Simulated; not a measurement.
What DFT gives for Ca$_{3}$Se$_{4}$

```xyz
7
Lattice="-2.9620 0.0137 2.9208 3.0024 -5.8343 2.9337 2.9805 5.8398 2.9667" Properties=species:S:1:pos:R:3 pbc="T T T"
Ca    2.8990    5.6821    3.0077
Ca    0.0519    2.9557    2.9630
Ca   -0.0379   -2.7863    2.9806
Se    0.0949    2.9252    5.9032
Se    0.1773   -2.9647    5.7697
Se   -0.0794    0.0820    2.9377
Se    3.0217   -0.0564    5.8126
```

Single point with RPBE, no spin polarisation. Cutoff 420 eV, PAW datasets, 4×3×3 (shifted by 0.5, 0, 0.5 steps) k mesh, fermi-dirac filling (width 0.1 eV).

Problem. Which atom feels the largest force, and which way?

Solution. The largest is on Ca1: 0.88 eV/Å, components (0.22, 0.81, -0.28). It makes 154° with the line to a nearest neighbour, Se4 at 2.78 Å, pointing away from it.

Problem. What happens at the Fermi level?

Solution. It is a metal, with about 8.8 states/eV a cell as the mean within 0.25 eV of the Fermi level, mostly Se p (95 %).

Problem. Describe some of the short contacts.

Solution. Ca–Se at 2.78 Å: least valence density 0.23 e/Å³ and ELF 0.15 there. Both are smooth PAW fields, read partly inside the augmentation spheres.

Problem. What does the stress say?

Solution. The pressure is 2.8 GPa (compression positive), so with the atoms held at these fractions the cell would first expand; the forces are large, so a full relaxation may end otherwise. The principal stresses 2.0, 2.7, 3.7 GPa differ, so its shape would change too.

Origin: a cell with a point defect, so it need not be a known compound. Caveats: many states at the Fermi level without spin polarisation, so a magnetic state may lie lower; the k mesh is coarse if the cell is a metal; forces of this functional can be a tenth off on these datasets.

Run time: the run behind this (7 atoms in its input) took 60 s of wall time on 2 threads (processor not recorded). The program was a development build.
